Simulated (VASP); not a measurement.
# Te: kinetic-energy density

Te, P3_121 (no. 152), 3 atoms in the cell. PBE; PAW potentials Te (PBE set).

## Input

INCAR:
```
SYSTEM = Te
PREC = Accurate ; ENCUT = 520
EDIFF = 1E-7 ; ISMEAR = 0
SIGMA = 0.02 ; LREAL = .False.
LASPH = .True. ; ALGO = Normal
NELM = 100 ; ISIF = 2
LWAVE = .False. ; LCHARG = .True.
LTAU = .True.
```

KPOINTS:
```
k-points
0
Gamma
  6 6 4
```

POSCAR:
```
Te
1.0
    4.4540000000      0.0000000000      0.0000000000
   -2.2270000000      3.8572771485      0.0000000000
    0.0000000000      0.0000000000      5.9240000000
Te
3
Direct
    0.7310000000      0.7310000000      0.0000000000
    0.0000000000      0.2690000000      0.6666666667
    0.2690000000      0.0000000000      0.3333333333
```

Commands:
```
cat potpaw_PBE.64/Te/POTCAR > POTCAR
mpirun -np 1 vasp_std > vasp.out
```

## Result

- Kinetic energy of the pseudo orbitals (eV): 229.97

VASP 6.6.1 took 20 s on 1 core (Intel Xeon Platinum 8488C (Sapphire Rapids)), a shared host.
